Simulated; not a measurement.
Below is a relaxed structure of Sb. The cell was found from a structure generator's guess, not taken from experiment.

These are results of DFT PBE, scalar-relativistic, plane waves, PAW, not measurements. Cutoff 420 eV, Γ-centred mesh, Gaussian smearing, no spin polarisation.

```yaml
crystal:
  lattice:
    - [0.00000, 3.08591, 5.32891]
    - [3.06613, 0.00000, 5.32891]
    - [3.06613, 3.08591, 0.00000]
  atoms:
    - { symbol: Sb, position: [0.50000, 0.50000, 0.50000] }
    - { symbol: Sb, position: [0.50000, 0.00000, 0.50000] }
    - { symbol: Sb, position: [0.00000, 0.50000, 0.00000] }
```

Energies count from the standard state of Sb at the same level.

Task: Find its symmetry and describe it.

Result: Fmmm (No. 69). Conventional cell: a = 6.132 Å, b = 6.172 Å, c = 10.658 Å. Sb on a site of symmetry mmm is surrounded by 4 Sb at 3.07 Å; Sb on a site of symmetry 2/m is surrounded by 6 Sb at 3.07–3.09 Å.

Task: How far does it lie from the standard state of Sb?

Result: +0.37 eV/atom. So it is a metastable form at best.

Task: Is it a metal?

Result: Yes, bands cross the Fermi level on the 12×12×12 mesh.

Task: From what recipe could a structure generator have reached it?

Result: One such recipe: 4-, 6-connected net of one element (Fmmm, No. 69). Other recipes can lead to the same cell.

The last run used a 12×12×12 mesh for its 3-atom cell and Gaussian smearing of 0.10 eV. Spin–orbit coupling, which can matter for Sb, is left out. Symmetry constrained the relaxation, so the result can be a saddle point. Another cell of Sb relaxed alike, in Pmmm, lies 243 meV/atom lower, so this cell isn't the stable form at this level.

Wall time of the runs, where recorded: PBE single point (3 atoms), 10 s; PBE cell relaxation (3 runs, 3 to 5 atoms), 96 s to 6.2 min each. They ran on one thread of Intel Xeon 6975P-C (Granite Rapids) or Intel Xeon at 2.5 GHz (Skylake/Cascade Lake). Launch command: `dft run input.yaml --threads 1 --pin off --max-ram 2560MiB --backend cpu --events-out ev --progress --plain --runs-dir out`. Each time covers all that its run computed. The hosts were shared, and the program was a development build.
